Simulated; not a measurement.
**CmSe2 in the UAs2-type structure**

Computed with an electronic-structure code (plane waves, PAW, 420 eV cutoff): PBE, scalar-relativistic, collinear spin, 8×8×4 k-mesh, Gaussian smearing of 0.05 eV; PAW files: the program's generated set soft_2.

```
Cm Se
1.0
     4.12167    0.00000    0.00000
     0.00000    4.12167    0.00000
     0.00000    0.00000    8.47920
Cm Se
2 4
Direct
  0.50000 0.00000 0.27411
  0.00000 0.50000 0.72589
  0.50000 0.00000 0.63183
  0.00000 0.50000 0.36817
  0.00000 0.00000 0.00000
  0.50000 0.50000 0.00000
```

The start was a prototype's sites filled with these elements; the Crystallography Open Database holds the compound in this structure.

Magnetic state: ferromagnetic, site spin moments Cm 6.71 μB.

Question: Which orbitals carry the states at the Fermi level, and how many states are there?

Answer: Within 0.1 eV of it: Se 4p 68 %, Cm 5f 21 %, Cm 6d 8 % (shares among the projected shells). The density of states at the Fermi level is about 1.2 states/eV per cell, averaged over 0.3 eV.

Density of states (tetrahedra, averaged over 0.4 eV; states/eV per cell of 6 atoms; energy in eV from the Fermi level; projections on Löwdin-orthogonalised atomic orbitals, summed over sites):

| E | total | Se 4p | Cm 5f up | Cm 5f down | Cm 6d up | Cm 6d down |
| --- | --- | --- | --- | --- | --- | --- |
| -5.65 | 1.3 | 1.0 | 0.0 | 0.0 | 0.1 | 0.1 |
| -5.25 | 3.0 | 2.2 | 0.1 | 0.0 | 0.2 | 0.1 |
| -4.85 | 3.6 | 2.6 | 0.1 | 0.0 | 0.2 | 0.2 |
| -4.45 | 3.1 | 2.3 | 0.1 | 0.0 | 0.2 | 0.1 |
| -4.05 | 4.2 | 2.9 | 0.3 | 0.0 | 0.3 | 0.3 |
| -3.65 | 7.6 | 4.3 | 2.2 | 0.0 | 0.6 | 0.3 |
| -3.25 | 17.3 | 4.7 | 11.3 | 0.1 | 0.5 | 0.5 |
| -2.85 | 21.8 | 3.5 | 17.1 | 0.1 | 0.4 | 0.5 |
| -2.45 | 7.5 | 4.3 | 1.7 | 0.2 | 0.5 | 0.6 |
| -2.05 | 7.5 | 4.9 | 1.0 | 0.2 | 0.6 | 0.5 |
| -1.65 | 5.3 | 3.7 | 0.6 | 0.2 | 0.5 | 0.2 |
| -1.25 | 2.8 | 2.1 | 0.2 | 0.1 | 0.2 | 0.1 |
| -0.85 | 2.1 | 1.6 | 0.1 | 0.1 | 0.1 | 0.0 |
| -0.45 | 1.1 | 0.9 | 0.0 | 0.1 | 0.0 | 0.0 |
| -0.05 | 1.1 | 0.8 | 0.0 | 0.2 | 0.1 | 0.0 |
| 0.35 | 2.0 | 0.8 | 0.0 | 0.9 | 0.1 | 0.1 |
| 0.75 | 18.4 | 0.7 | 0.0 | 16.9 | 0.2 | 0.4 |
| 1.15 | 16.1 | 1.3 | 0.0 | 14.0 | 0.2 | 0.4 |
| 1.55 | 2.3 | 1.1 | 0.0 | 0.9 | 0.2 | 0.1 |
| 1.95 | 1.9 | 0.8 | 0.0 | 0.2 | 0.7 | 0.1 |
| 2.35 | 3.8 | 0.7 | 0.0 | 0.1 | 2.3 | 0.1 |
| 2.75 | 3.5 | 0.3 | 0.0 | 0.1 | 1.9 | 0.4 |
| 3.15 | 5.4 | 0.5 | 0.0 | 0.1 | 2.0 | 1.6 |
| 3.55 | 6.4 | 0.7 | 0.0 | 0.1 | 2.0 | 2.1 |
| 3.95 | 5.1 | 0.7 | 0.0 | 0.1 | 1.6 | 1.5 |
| 4.35 | 5.8 | 0.9 | 0.0 | 0.1 | 1.6 | 1.9 |
| 4.75 | 5.7 | 1.0 | 0.0 | 0.0 | 1.8 | 1.5 |
| 5.15 | 5.8 | 1.2 | 0.0 | 0.0 | 1.6 | 1.6 |

Without a U the 5f levels of Cm lie too near the Fermi level, so their share of the states there, and what hangs on it, is overstated. Spin–orbit coupling, which matters for such heavy elements, is left out. The run wasn't fully tested for a lower electronic state. Site moments are of spin, integrated over atomic spheres.

Time and hardware: the run behind this (6 atoms in its input, 2 SCF iterations) took 91 s of wall time on 4 threads of Arm Neoverse V1, with a peak memory of 1.8 GiB. Command: `dft run input.yaml --threads 4 --pin off --max-ram 8192MiB --backend cpu --events-out ev --progress --plain --runs-dir out`. The host was shared, so the time is rough. The program was a development build.
